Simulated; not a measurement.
# WSeTe (Janus 2H monolayer) under strain

WSeTe (Janus 2H monolayer), relaxed with r2SCAN. In-plane lattice: a = 3.434 Å, b = 3.434 Å, γ = 120.0°; thickness between the outer nuclei 3.46 Å. W is surrounded by 3 Se at 2.55 Å and 3 Te at 2.71 Å; Se is surrounded by 3 W at 2.55 Å; Te is surrounded by 3 W at 2.71 Å.

The axes x, y and z are those of this cell:
```xyz
3
Lattice="3.4342 0.0000 0.0000 -1.7171 2.9741 0.0000 0.0000 0.0000 31.4682" Properties=species:S:1:pos:R:3 pbc="T T F"
W     0.0000    1.9827    9.0815
Se    1.7171    0.9914   10.6886
Te    1.7171    0.9914    7.2299
```
The sheet repeats along a and b alone.

Unstrained: The PBE gap is direct at K: 1.324 eV. With r2SCAN the gap is 1.425 eV and direct, at K. With HSE06 the gap is 1.752 eV and direct, at K. Meshes: PBE 12×12×1, r2SCAN 12×12×1, HSE06 6×6×1. Strains are changes of length per length. After each strain the atoms were relaxed again with r2SCAN within the symmetry that the strain leaves, so tilts or polar shifts that break it weren't tested; points keep the names that they have in the unstrained zone. The cell comes from a prototype generator: it can be a known phase or a hypothetical one. Spin polarisation is off.

Changes of the least gap in eV (an overlap counts as a negative gap):

| strain | area change (%) | space group | PBE | r2SCAN | HSE06 | energy rise, r2SCAN (meV/atom) |
| --- | --- | --- | --- | --- | --- | --- |
| in-plane biaxial -4.0 % | -7.8 | – | +0.044 | +0.078 | +0.084 | 48.4 |
| uniaxial +5.0 % along y | +5.0 | – | -0.362 | -0.374 | -0.360 | 26.4 |
| in-plane biaxial -3.0 % | -5.9 | – | +0.080 | +0.111 | +0.116 | 26.6 |
| in-plane biaxial -1.5 % | -3.0 | – | +0.135 | +0.161 | +0.166 | 6.4 |

In-plane biaxial -4.0 %. HSE06: the gap goes from 1.752 to 1.836 eV (+0.084 eV); it turns from direct (K) to indirect (K → Γ–K (0.56)). Stress change with r2SCAN, compression positive: xx +6.20, yy +6.20 N/m.

Uniaxial +5.0 % along y, other directions held. HSE06: the gap goes from 1.752 to 1.392 eV (-0.360 eV); it turns from direct (K) to indirect (Γ → (0.318, 0.341, 0)). Stress change with r2SCAN, compression positive: xx -0.92, yy -4.70 N/m.

In-plane biaxial -3.0 %. HSE06: the gap goes from 1.752 to 1.868 eV (+0.116 eV); it turns from direct (K) to indirect (K → Γ–K (0.56)). Stress change with r2SCAN, compression positive: xx +4.45, yy +4.45 N/m.

In-plane biaxial -1.5 %. HSE06: the gap goes from 1.752 to 1.918 eV (+0.166 eV); it turns from direct (K) to indirect (K → Γ–K (0.56)). Stress change with r2SCAN, compression positive: xx +2.08, yy +2.08 N/m.

No spin-orbit coupling is included; it can move band edges with weight on the heavy atoms by tenths of an eV.

Where an edge lies off the special points, it is a point of the mesh or the k point where a search put PBE's edge or least direct gap, reused for the other functionals, whose own edges may lie a little apart.

Coordinates of k points refer to the reciprocal vectors of the primitive cell of the runs.

The meshes of the hybrids are coarse, so their gaps aren't converged to the digits shown.

For some runs the program warns that the potential is rough where the density is thin, which bears on empty states near the vacuum.

Wall-clock times with 3 atoms in the input: PBE single point (5 runs), 4.9 to 11 s each; r2SCAN single point (5 runs), 13 to 29 s each; HSE06 single point (5 runs), 85 s to 4.3 min each. They ran on 4 threads of Arm Neoverse V2. Launch command: `dft run input.yaml --threads 4 --pin off --max-ram 5529MiB --backend cpu --events-out ev --progress --plain --runs-dir out`. The times give a sense of scale, and aren't a controlled comparison. The hosts were shared, and the program was a development build.
